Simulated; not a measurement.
Cu3Au, a known structure type with other elements, at an estimated volume

```xyz
4
Lattice="3.8259 0.0000 0.0000 0.0000 3.8259 0.0000 0.0000 0.0000 3.8259" Properties=species:S:1:pos:R:3 pbc="T T T"
Au    0.0000    0.0000    0.0000
Cu    0.0000    1.9129    1.9129
Cu    1.9129    0.0000    1.9129
Cu    1.9129    1.9129    0.0000
```

The numbers come from plane-wave PAW DFT: PBE, no spin polarisation, 420 eV, 9×9×9 Γ-centred k points, fermi-dirac occupations (width 0.1 eV). Nothing was relaxed.

(1) Is it stable against the elements?

(2) What does the stress say?

(3) Describe some of the short contacts.

(4) Which element gives electrons and which takes them?

(5) Is there a gap?

Origin: a known structure type with other elements, at an estimated volume, so it need not be a known compound.

Answers

(1) -0.04 eV an atom against the elements' usual phases (free molecules for gases, crystals otherwise, with no correction for O₂ or N₂), too near zero to call. Relaxing would lower it.

(2) The pressure is -4.6 GPa (compression positive), so with the atoms held at these fractions the cell would first shrink.

(3) Au–Cu at 2.71 Å: least valence density 0.28 e/Å³ and ELF 0.21 there. Cu–Cu at 2.71 Å: least valence density 0.21 e/Å³ and ELF 0.20 there. These are pseudo-fields; inside the PAW spheres they differ from the all-electron ones.

(4) Bader charges in e: Cu +0.18, Au -0.53. In the mean Cu gives up most and Au takes most.

(5) It is a metal, with about 0.99 states/eV a cell as the mean within 0.25 eV of the Fermi level.

The run behind this (4 atoms in its input) needed 32 s of wall time on one thread (processor not recorded). The program was a development build.
